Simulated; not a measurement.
# SiNi (element-swapped structure): how the settings move a single-point run

Question: which choices in the input matter for SiNi (element-swapped structure)?

Program: an electronic-structure code. Level of theory: reference: DFT LDA, plane waves, PAW, scalar-relativistic, no spin polarisation. These are calculated values, not measurements.

### Step 1. The system as given

It takes space group P2_13 (No. 198, cubic). The conventional cell has a = 4.624 Å, b = 4.624 Å, c = 4.624 Å, α = 90.00°, β = 90.00°, γ = 90.00°. Si (site symmetry 3) is surrounded by 7 Ni at 2.40 to 2.58 Å. Ni (site symmetry 3) is surrounded by 7 Si at 2.40 to 2.58 Å.

Structure file:

```xyz
8
Lattice="4.6241 0.0000 0.0000 0.0000 4.6241 0.0000 0.0000 0.0000 4.6241" Properties=species:S:1:pos:R:3 pbc="T T T"
Si    3.8843    3.8843    3.8843
Si    3.0519    0.7399    1.5722
Si    1.5722    3.0519    0.7399
Si    0.7399    1.5722    3.0519
Ni    0.6474    0.6474    0.6474
Ni    1.6647    3.9768    2.9595
Ni    2.9595    1.6647    3.9768
Ni    3.9768    2.9595    1.6647
```

### Step 2. Reference

input.yaml reads:

```yaml
crystal:
  lattice:
    - [4.624144, 0.0, 0.0]
    - [0.0, 4.624144, 0.0]
    - [0.0, 0.0, 4.624144]
  atoms:
    - { symbol: Si, position: [0.84, 0.84, 0.84] }
    - { symbol: Si, position: [0.66, 0.16, 0.34] }
    - { symbol: Si, position: [0.34, 0.66, 0.16] }
    - { symbol: Si, position: [0.16, 0.34, 0.66] }
    - { symbol: Ni, position: [0.14, 0.14, 0.14] }
    - { symbol: Ni, position: [0.36, 0.86, 0.64] }
    - { symbol: Ni, position: [0.64, 0.36, 0.86] }
    - { symbol: Ni, position: [0.86, 0.64, 0.36] }
  symmetry: { tolerance: 0.0003 }
kpoints:
  mp_grid: { grid: [4, 4, 4], shift: [0, 0, 0] }
magnetization:
  spin_polarized: false
scf:
  occupations: { method: fermi_dirac }
hamiltonian:
  pseudopotentials: { kind: paw }
  xc: lda
basis:
  ecutwfc: 420
output:
  forces: true
  stress: true
  eigenvalues: true
  write_density: true
  write_potential: true
  elf: true
  volumetric_format: npy
```

The run is started by

```console
dft run input.yaml --threads 1 --pin off --max-ram 2560MiB --backend cpu --events-out ev --progress --plain --runs-dir out
```

Output (excerpt; [...] marks lines left out):

```text
Warning: RAYON_NUM_THREADS=1 ignored (pool sized by the plan → 1); use --threads N
[...]
Pseudopotentials: kind: paw
Pseudopotential: Si, paw, valence charge 4, recommended cutoff 420 eV (normal), Si.paw
Pseudopotential: Ni, paw, valence charge 18, recommended cutoff 420 eV (normal), Ni.paw
Functional definition: SPW92
[...]
Crystal: 8 atoms, lattice volume = 98.877 Å³
Basis set: ecut = 420 eV, 1935 PW (Γ)
Bands: 53, of which v1, the nominal top of the filled ones, is band 44 counted from 1 (43 counted from 0)
Symmetry: 12 space group operations
Space group: P213 (ITA 198), of the structure as read, at distance tolerance 1.4e-3 Å
k-points: 11 of 64 (time reversal used)
[...]
SCF iter   1: F=—  HF=-25531.348759 eV  |F-HF|=—  |Δ(HF+E_count)|=         —  Δρ=1.43e-2  dr2=8.55e-2  ethr=1.77e-3  ⟨swp⟩=7.2  Hψ=2253  notcnv=0  defer=1
[...]
SCF iter   7: F=-25531.330122 eV  HF=-25531.330122 eV  |F-HF|=7.84e-9  |Δ(HF+E_count)|=   5.90e-8  Δρ=3.65e-6  dr2=1.24e-8  ethr=1.14e-10  ⟨swp⟩=7.0  Hψ=3507  notcnv=0
[...]
SCF converged after 7 iterations
Free energy (F): -25531.330122 eV
[...]
E sigma→0 (E₀):  -25531.271344 eV
Entropy (-TS):   -0.117557 eV (-14.695 meV/atom)
Fermi energy:    14.564107 eV
[...]
--- Forces (eV/Å), atoms counted from 1 ---
  atom   1  Si     0.13091744     0.13091744     0.13091744
  atom   2  Si    -0.13091744    -0.13091744     0.13091744
  atom   3  Si     0.13091744    -0.13091744    -0.13091744
  atom   4  Si    -0.13091744     0.13091744    -0.13091744
  atom   5  Ni    -0.00651287    -0.00651287    -0.00651287
  atom   6  Ni     0.00651287     0.00651287    -0.00651287
  atom   7  Ni    -0.00651287     0.00651287     0.00651287
  atom   8  Ni     0.00651287    -0.00651287     0.00651287
[...]
--- Stress (GPa, compression-positive) ---
      -18.833231       0.000000       0.000000
        0.000000     -18.833231       0.000000
       -0.000000      -0.000000     -18.833231
  P = ⅓ Tr σ = -18.8332 GPa (-188.332 kbar)
--- Band table (eV; the first three rows and the last of 11) ---
[...]
```

It took 8.4 s on 1 thread of Arm Neoverse V1, shared host; peak memory 0.32 GiB.

### Step 3. The same system, input altered

input.yaml, as its differences from that of step 2:

```diff
@@ -22,3 +22,3 @@
 hamiltonian:
-  pseudopotentials: { kind: paw }
+  pseudopotentials: { kind: paw, source: jth }
   xc: lda
@@ -30,5 +30 @@
   eigenvalues: true
-  write_density: true
-  write_potential: true
-  elf: true
-  volumetric_format: npy
```

The run is started by

```console
dft run input.yaml --threads 1 --pin off --max-ram 2560MiB --backend cpu --events-out ev --progress --plain --runs-dir out
```

Output:

```text
Error: no pseudopotential record for Ni at <dir> Nothing was run.
  By this build's list the table `kind: paw`, `source: jth` of `hamiltonian.pseudopotentials` has no Ni in this build's library.
Fix: take Ni from another table that serves this run, or name a record of your own for Ni alone.
  `kind` and `accuracy`, with `source`, `level` and `core` left out, under `hamiltonian.pseudopotentials` apply to every element of the deck. For LDA this build's library has files of Ni, which may not all serve this run, under
    kind: nc       accuracy: standard or stringent
  To change Ni alone, name a record of the deck's `kind` under `hamiltonian.pseudopotentials.paw`, as `Ni: <path>` (`python -m dft.pseudopotential add <file.upf> <file.paw>` makes one from a UPF file).
  `python` is the interpreter of the environment that holds the engine's wheel, or a checkout's `.venv/bin/python`.
```

It took 0.02 s on 1 thread of Arm Neoverse V1, shared host; peak memory 0.08 GiB.

### Step 4. Diagnosis

Nothing was computed: the input was turned down at the start. It says: «no pseudopotential record for Ni at <dir> Nothing was run.»

### Step 5. Variant: occupations.method tetrahedron_uncorrected, lower_state_search off, xc revpbe

input.yaml, as its differences from that of step 2:

```diff
@@ -20,6 +20,7 @@
 scf:
-  occupations: { method: fermi_dirac }
+  occupations: { method: tetrahedron_uncorrected }
+  lower_state_search: "off"
 hamiltonian:
   pseudopotentials: { kind: paw }
-  xc: lda
+  xc: revpbe
 basis:
@@ -30,5 +31 @@
   eigenvalues: true
-  write_density: true
-  write_potential: true
-  elf: true
-  volumetric_format: npy
```

The run is started by

```console
dft run input.yaml --threads 1 --pin off --max-ram 2560MiB --backend cpu --events-out ev --progress --plain --runs-dir out
```

Output:

```text
Warning: RAYON_NUM_THREADS=1 ignored (pool sized by the plan → 1); use --threads N
band count auto-derived: 54 (N_el = 88.0; filled up to band 44; 53 by the electrons, moments and atoms)
Engine: dft, aarch64-unknown-linux-gnu
Pseudopotentials: kind: paw
Pseudopotential: Si, paw, valence charge 4, recommended cutoff 420 eV (normal), Si.paw
Pseudopotential: Ni, paw, valence charge 18, recommended cutoff 420 eV (normal), Ni.paw
Functional definition: revPBE
  parameter kappa = 1.245
  parameter beta = 0.06672455060314922
  exchange = pbe_x(kappa = kappa, mu = beta*pi^2/3)
  correlation = pbe_c(beta = beta)
Crystal: 8 atoms, lattice volume = 98.877 Å³
Basis set: ecut = 420 eV, 1935 PW (Γ), exchange–correlation on 64×64×64 points (8 copies of the dense FFT grid, shifted against one another)
Bands: 54, of which v1, the nominal top of the filled ones, is band 44 counted from 1 (43 counted from 0)
Symmetry: 12 space group operations
Space group: P213 (ITA 198), of the structure as read, at distance tolerance 1.4e-3 Å
k-points: 11 of 64 (time reversal used)
Non-local potential: Si, projectors of the file, l = 0: 2, l = 1: 2, l = 2: 2
Non-local potential: Ni, projectors of the file, l = 0: 3, l = 1: 2, l = 2: 3, l = 3: 1
PAW form: soft (Blöchl's): semilocal exchange-correlation on the pseudo side does not see the compensation charge
PAW frozen core: Si, regenerated for the run's functional, and the local potential with it (the file was generated under x = pbe(κ = 0.804, μ = 0.2195149727645171), c = pbe(β = 0.06672455060314922))
PAW frozen core: Ni, regenerated for the run's functional, and the local potential with it (the file was generated under x = pbe(κ = 0.804, μ = 0.2195149727645171), c = pbe(β = 0.06672455060314922))
PAW one-centre angular grid: Si, 110 points (default); XC on 64 Gauss nodes
PAW one-centre angular grid: Ni, 590 points (default); XC on 64 Gauss nodes
Initial density: superposition of atomic densities (neutral atoms: chi_scale 0, normalization atom), corrected by the library's trained network
Initial wavefunctions: pseudopotential atomic-orbital guess
Functional: x = revpbe(κ = 1.245, μ = 0.2195149727645171), c = pbe(β = 0.06672455060314922)
SCF iter   1: F=—  HF=-25928.053518 eV  |F-HF|=—  |Δ(HF+E_count)|=         —  Δρ=4.44e-3  dr2=7.40e-3  ethr=1.77e-3  ⟨swp⟩=6.5  Hψ=2341  notcnv=0
preconditioner: auto → Kerker (q_TF=auto, 2.676 Å⁻¹)  [metal: no gap  n_scr=26 (ndim 8)  ℏωp=27.9 eV  f_vac=0.000]
SCF iter   2: F=—  HF=-25928.054224 eV  |F-HF|=—  |Δ(HF+E_count)|=   7.06e-4  Δρ=2.61e-3  dr2=4.12e-3  ethr=8.41e-6  ⟨swp⟩=2.1  Hψ=1264  notcnv=0  defer=31
SCF iter   3: F=—  HF=-25928.056111 eV  |F-HF|=—  |Δ(HF+E_count)|=   1.89e-3  Δρ=4.92e-3  dr2=1.42e-2  ethr=4.68e-6  ⟨swp⟩=3.7  Hψ=1097  notcnv=0  defer=31  recentre
SCF iter   4: F=—  HF=-25928.054221 eV  |F-HF|=—  |Δ(HF+E_count)|=   1.89e-3  Δρ=6.09e-4  dr2=1.95e-4  ethr=4.68e-6  ⟨swp⟩=2.5  Hψ=970  notcnv=0  defer=31
SCF iter   5: F=—  HF=-25928.054210 eV  |F-HF|=—  |Δ(HF+E_count)|=   1.09e-5  Δρ=1.69e-4  dr2=1.76e-5  ethr=2.22e-7  ⟨swp⟩=3.0  Hψ=985  notcnv=0  defer=31
SCF iter   6: F=—  HF=-25928.054218 eV  |F-HF|=—  |Δ(HF+E_count)|=   7.93e-6  Δρ=1.05e-4  dr2=7.52e-6  ethr=2.00e-8  ⟨swp⟩=2.2  Hψ=945  notcnv=0  defer=31
SCF iter   7: F=—  HF=-25928.054217 eV  |F-HF|=—  |Δ(HF+E_count)|=   4.56e-7  Δρ=4.56e-5  dr2=1.40e-6  ethr=8.54e-9  ⟨swp⟩=2.0  Hψ=625  notcnv=0  defer=31
SCF iter   8: F=-25928.054217 eV  HF=-25928.054217 eV  |F-HF|=2.48e-8  |Δ(HF+E_count)|=   1.68e-7  Δρ=6.42e-6  dr2=3.30e-8  ethr=1.14e-10  ⟨swp⟩=5.5  Hψ=2615  notcnv=0
SCF 1 converged in 8 iterations: F = -25928.054217 eV  dr2 = 3.30e-8
SCF converged after 8 iterations
Free energy (F): -25928.054217 eV
Harris-Foulkes:  -25928.054217 eV  (|F-HF|=2.48e-8)
Internal energy: -25928.036039 eV  (E = F + TS)
E sigma→0 (E₀):  -25928.054217 eV
Entropy (-TS):   -0.018178 eV (-2.272 meV/atom)
Fermi energy:    15.018211 eV
--- Per-component energies (eV) ---
  E_band       = -1289.568261
  E_kinetic    = 1301.081534
  E_local      = -17822.868114  (includes V_loc(G=0)·N_el)
  E_nonlocal   = 2648.929429
  E_hartree    = 7671.528522
  E_xc         = -563.711611
  E_vxc        = -628.828236  (∫ρ·V_xc dr)
  E_paw        = -8604.221521  (= ΣΔE_a)
  E_vpaw       = -2130.964572  (= ΣTr[D̂ρ^β])
  E_aug_tail   = 0.002097  (compensation charges beyond the density's cutoff)
  E_ewald      = -10558.574584
  E_core_change = -0.201789  (= ΣΔE_core)
  E_smearing   = -0.018178  (= −TS)
  E_closure    = 0.000000  (closes the sum)
  Σ components = -25928.054217   (vs F -25928.054217, Δ=0.00e0)
--- Forces (eV/Å), atoms counted from 1 ---
  atom   1  Si     0.21290111     0.21290111     0.21290111
  atom   2  Si    -0.21290111    -0.21290111     0.21290111
  atom   3  Si     0.21290111    -0.21290111    -0.21290111
  atom   4  Si    -0.21290111     0.21290111    -0.21290111
  atom   5  Ni     0.06105250     0.06105250     0.06105250
  atom   6  Ni    -0.06105250    -0.06105250     0.06105250
  atom   7  Ni     0.06105250    -0.06105250    -0.06105250
  atom   8  Ni    -0.06105250     0.06105250    -0.06105250
  max |Σ_I F_I| component: 3.12e-16 eV/Å
--- Stress (GPa, compression-positive) ---
       -6.808250       0.000000      -0.000000
        0.000000      -6.808250       0.000000
       -0.000000       0.000000      -6.808250
  P = ⅓ Tr σ = -6.8082 GPa (-68.082 kbar)
--- Band table (eV; the first three rows and the last of 11) ---
  k-point 0: bands = ["-89.0498", "-89.0464", "-89.0464", "-89.0464", "-49.4670", "-49.4670", "-49.4670", "-49.4523", "-49.3835", "-49.3835", "-49.3835", "-49.3696", "-49.3696", "-49.3641", "-49.3641", "-49.3641", "1.5405", "6.6631", "6.6631", "6.6631", "9.1482", "9.1482", "9.1482", "10.8297", "10.8297", "10.8297", "11.1833", "11.3350", "11.3350", "11.5615", "11.5615", "11.5615", "11.9536", "11.9536", "11.9536", "12.8861", "12.8861", "12.8861", "12.9586", "12.9586", "13.5739", "13.5739", "13.5739", "15.8491", "15.8491", "15.8491", "16.3752", "16.3752", "16.9416", "16.9416", "16.9416", "18.2573", "19.2424", "19.2424"]
  k-point 1: bands = ["-89.0494", "-89.0473", "-89.0462", "-89.0460", "-49.4689", "-49.4676", "-49.4630", "-49.4539", "-49.3873", "-49.3854", "-49.3775", "-49.3691", "-49.3677", "-49.3659", "-49.3657", "-49.3636", "1.9604", "4.9787", "6.9345", "7.5326", "8.6629", "9.3770", "9.8078", "10.2240", "10.3323", "10.9072", "11.3971", "11.4172", "11.5453", "11.5656", "11.6189", "11.6462", "11.8679", "11.9188", "12.2003", "12.5960", "12.7460", "12.8873", "12.9754", "13.0809", "13.3599", "13.4519", "14.3892", "14.9107", "15.0420", "15.2268", "15.6537", "16.9338", "17.3983", "17.4462", "17.9936", "18.7084", "19.1131", "19.9468"]
  k-point 2: bands = ["-89.0484", "-89.0484", "-89.0460", "-89.0460", "-49.4687", "-49.4687", "-49.4580", "-49.4580", "-49.3877", "-49.3877", "-49.3712", "-49.3712", "-49.3673", "-49.3673", "-49.3649", "-49.3649", "3.1742", "3.1742", "7.5680", "7.5680", "9.1021", "9.1021", "9.6037", "9.6037", "10.8563", "10.8563", "11.2566", "11.2566", "11.5343", "11.5343", "11.6156", "11.6156", "12.0053", "12.0053", "12.3095", "12.3095", "12.7734", "12.7734", "13.0656", "13.0656", "13.2324", "13.2324", "14.4842", "14.4842", "14.7247", "14.7247", "17.5467", "17.5467", "17.7433", "17.7433", "18.2746", "18.2746", "19.0234", "19.0234"]
  k-point 10: bands = ["-89.0472", "-89.0472", "-89.0472", "-89.0472", "-49.4636", "-49.4636", "-49.4636", "-49.4636", "-49.3819", "-49.3819", "-49.3819", "-49.3819", "-49.3634", "-49.3634", "-49.3634", "-49.3634", "5.4475", "5.4475", "5.4475", "5.4475", "7.7794", "7.7794", "7.7794", "7.7794", "11.3919", "11.3919", "11.3919", "11.3919", "11.4776", "11.4776", "11.4776", "11.4776", "12.5807", "12.5807", "12.5807", "12.5807", "12.6667", "12.6667", "12.6667", "12.6667", "13.4179", "13.4179", "13.4179", "13.4179", "18.7544", "18.7544", "18.7544", "18.7544", "19.1656", "19.1656", "19.1656", "19.1656", "21.4220", "21.4220"]
```

It took 6.3 s on 1 thread of Arm Neoverse V1, shared host; peak memory 0.32 GiB.

Total energies don't compare across a change of functional; the pressure goes from -18.8 to -6.8 GPa and the largest force goes from 0.23 to 0.37 eV/Å. The smearing and search for lower states changed too.

[end of part 1 of 2]
